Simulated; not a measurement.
**Levels of theory for ZnSnP2 (ordering on wurtzite)**

All numbers come from an electronic-structure code. No magnetic order. The prototype was imposed, so other structures may be more stable.

ZnSnP2, ordered on the wurtzite lattice (P3m1) with 4 atoms a cell, relaxed with r2SCAN. Space group P3m1 (No. 156), trigonal; conventional cell a = 3.989 Å, c = 6.586 Å, 22.69 Å³ an atom. Zn is surrounded by 4 P at 2.36–2.49 Å; Sn is surrounded by 4 P at 2.46–2.57 Å; P is surrounded by 1 Zn at 2.49 Å and 3 Sn at 2.57 Å; P is surrounded by 3 Zn at 2.36 Å and 1 Sn at 2.46 Å.

```
Zn Sn P
1.0
     3.98876    0.00000    0.00000
    -1.99438    3.45436    0.00000
     0.00000    0.00000    6.58603
Zn Sn P
1 1 2
Direct
  0.33333 0.66667 0.97443
  0.66667 0.33333 0.52431
  0.33333 0.66667 0.35279
  0.66667 0.33333 0.89847
```

Band edges at fixed r2SCAN geometry:

| level | k mesh | gap (eV) | kind | edges | least direct gap (eV) | rough cost |
| --- | --- | --- | --- | --- | --- | --- |
| LDA | 12×12×4 | none (overlap 0.01) | – | – | – | 22 core-seconds |
| PBE | 12×12×4 | none (overlap 0.01) | – | – | – | 30 core-seconds |
| PBE+SOC | 12×12×4 | 0.02 | indirect | Γ → Γ–A (0.10) | 0.03 | 2.2 core-minutes |
| r2SCAN | 12×12×4 | 0.01 | direct | Γ | 0.01 | 60 core-seconds |
| HSE06 | 6×6×4 | 0.40 | direct | Γ | 0.40 | 9 core-minutes |
| HSE06+SOC | 6×6×2 | 0.39 | direct | Γ | 0.39 | 29 core-minutes |

All runs use a smearing of 0.02 eV.
Wave cutoffs: 420 eV, 500 eV (r2SCAN).
Points off the special ones are mesh points or PBE's searched band edges, reused at the other levels. Gaps under 0.1 eV (PBE+SOC, r2SCAN) can't be told from a closed one: the bands may be in normal order or already inverted, which a gap's size doesn't show.
Costs come from shared machines and give only the order; PBE's includes the band path.

The HSE06 gap is direct at Γ: 0.40 eV. The PBE+SOC gap is indirect, 0.02 eV (Γ to Γ–A (0.10 of the way from Γ)), below the direct gap of 0.03 eV at Γ. (This is within a few times the smearing of 0.02 eV, so the filling near the edges can be smeared.) Least and direct gap differ so little that the kind isn't settled. With so small a gap spin-orbit coupling can invert the bands, which the size of the gap doesn't show: the edges may have crossed and parted again.

Direct and least gap lie within 0.04 eV at some levels, so the kind of gap isn't settled.

Only the levels marked +SOC include spin-orbit coupling.

The meshes of the hybrids are coarse, so their gaps aren't converged to the digits shown.
